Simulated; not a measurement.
Method: DFT PBE, scalar-relativistic, plane waves, PAW. All cells share a 420 eV cutoff and Γ-centred k meshes spaced at most about 0.3 Å⁻¹ (about 0.25 or finer for metals, 2π included). No spin polarisation.

Each guess is relaxed in cell and atoms at zero pressure, on a coarse mesh first where it starts far from rest and then on a converged one. The steps can't lower the symmetry of the start, but it can rise. Energies are static (0 K, no zero-point motion).

Two unrelaxed guesses for TePtSe3:

A.

Space group Pm-3m (No. 221). a = 5.253 Å, b = 5.253 Å, c = 5.253 Å, α = 90.00°, β = 90.00°, γ = 90.00°
```csv
atom,site,symmetry,x,y,z
Te,1b,m-3m,0.5000,0.5000,0.5000
Pt,1a,m-3m,0.0000,0.0000,0.0000
Se,3d,4/mm.m,0.5000,0.0000,0.0000
```

B.

Space group R32:H (No. 155). a = 7.224 Å, b = 7.224 Å, c = 8.615 Å, α = 90.00°, β = 90.00°, γ = 120.00°
```csv
atom,site,symmetry,x,y,z
Te,3b,32,0.0000,0.0000,0.5000
Pt,3a,32,0.0000,0.0000,0.0000
Se,9e,.2,0.5780,0.5780,0.5000
```

**Question.** Which guess leads to the lower structure, and by how much?

**Answer.** B ends lower, by 181 meV/atom. A: Pm-3m at 29.0 Å³/atom → Pm-3m (cubic perovskite type) at 24.5 Å³/atom; B: R32 at 26.0 Å³/atom → R32 at 25.2 Å³/atom. Counting Se atoms around Pt and Te (those within 1.25 times the shortest such distance or 1.15 times the sum of covalent radii; the shortest distance is added where it is long for a bond), the end of A has Te 12 from 3.5 Å, Pt 6 and the end of B has Te 3, Pt 6. End of A. Conventional cell: a = 4.969 Å. Around Te lie 12 Se at 3.51 Å; Pt is surrounded by 6 Se at 2.48 Å; around Se lie 2 Pt at 2.48 Å, 4 Te at 3.51 Å and 8 Se at 3.51 Å. End of B. Conventional cell: a = 6.541 Å, c = 10.198 Å. Te has 3 Se at 2.72 Å; Pt is surrounded by 6 Se at 2.60 Å; Se is surrounded by 2 Pt at 2.60 Å and 1 Te at 2.72 Å.

Ends held by symmetry can be saddle points. Neither end is the lowest form computed: that has space group P4mm (No. 99) and lies 8 meV/atom below the better end. Even the lowest of the cells shown lies +0.21 eV/atom against the elements. These runs have no spin–orbit coupling, which can matter for Pt and Te. Some types were kept out of the candidates beforehand, so the set may lack a known form.
